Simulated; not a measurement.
All numbers below come from DFT PBE, scalar-relativistic, plane waves, PAW. All cells share a 420 eV cutoff and Γ-centred k meshes spaced at most about 0.3 Å⁻¹ (about 0.25 or finer for metals, 2π included). No spin polarisation.

Each guess is relaxed in cell and atoms at zero pressure, on a coarse mesh first where it starts far from rest and then on a converged one. The steps can't lower the symmetry of the start, but it can rise. Energies are static (0 K, no zero-point motion).

Two unrelaxed guesses for In₂Te₂O:

A.

```yaml
crystal:
  lattice:
    - [-2.39004, 2.39004, 5.71792]
    - [2.39004, -2.39004, 5.71792]
    - [2.39004, 2.39004, -5.71792]
  atoms:
    - { symbol: In, position: [0.25000, 0.75000, 0.50000] }
    - { symbol: In, position: [0.75000, 0.25000, 0.50000] }
    - { symbol: Te, position: [0.61650, 0.61650, 0.00000] }
    - { symbol: Te, position: [0.38350, 0.38350, 0.00000] }
    - { symbol: O, position: [0.00000, 0.00000, 0.00000] }
```

B.

```yaml
crystal:
  lattice:
    - [-2.16788, 2.16788, 6.83437]
    - [2.16788, -2.16788, 6.83437]
    - [2.16788, 2.16788, -6.83437]
  atoms:
    - { symbol: In, position: [0.34805, 0.34805, 0.00000] }
    - { symbol: In, position: [0.65195, 0.65195, 0.00000] }
    - { symbol: Te, position: [0.87101, 0.87101, 0.00000] }
    - { symbol: Te, position: [0.12899, 0.12899, 0.00000] }
    - { symbol: O, position: [0.00000, 0.00000, 0.00000] }
```

Task: Where do they end, and which end is lower?

Result: B ends lower, by 0.54 eV/atom. A: I4/mmm at 26.1 Å³/atom → I4/mmm at 32.2 Å³/atom; B: I4/mmm at 25.7 Å³/atom → I4/mmm at 29.9 Å³/atom. Counting O or Te atoms around In (for each partner element, those within 1.25 times its shortest distance or 1.15 times the sum of covalent radii, where it is the nearest in units of that sum or under 1.3), the end of A has In 4 and the end of B has In 5. End of A. Conventional cell: a = 4.997 Å, c = 12.889 Å. In has 4 Te at 2.95 Å, 4 In at 3.53 Å and 4 O at 4.08 Å; Te is surrounded by 4 In at 2.95 Å, 1 Te at 3.30 Å and 4 O at 3.90 Å; O is surrounded by 8 Te at 3.90 Å and 8 In at 4.08 Å (long against the sum of covalent radii). End of B. Conventional cell: a = 4.242 Å, c = 16.587 Å. Around In lie 5 Te at 3.16–3.19 Å; Te is surrounded by 1 O at 2.06 Å and 5 In at 3.16–3.19 Å; around O lie 2 Te at 2.06 Å.

Ends held by symmetry can be saddle points. Neither end is the lowest form computed: that has space group P-3m1 (No. 164) and lies 0.42 eV/atom below the better end. Spin–orbit coupling, which can matter for Te, is left out. O stands nearly free of neighbours here, and without spin polarisation the energy of such atoms comes out too high. Some structure types and database cells were kept out of the candidates from the start, so a known form may be missing.
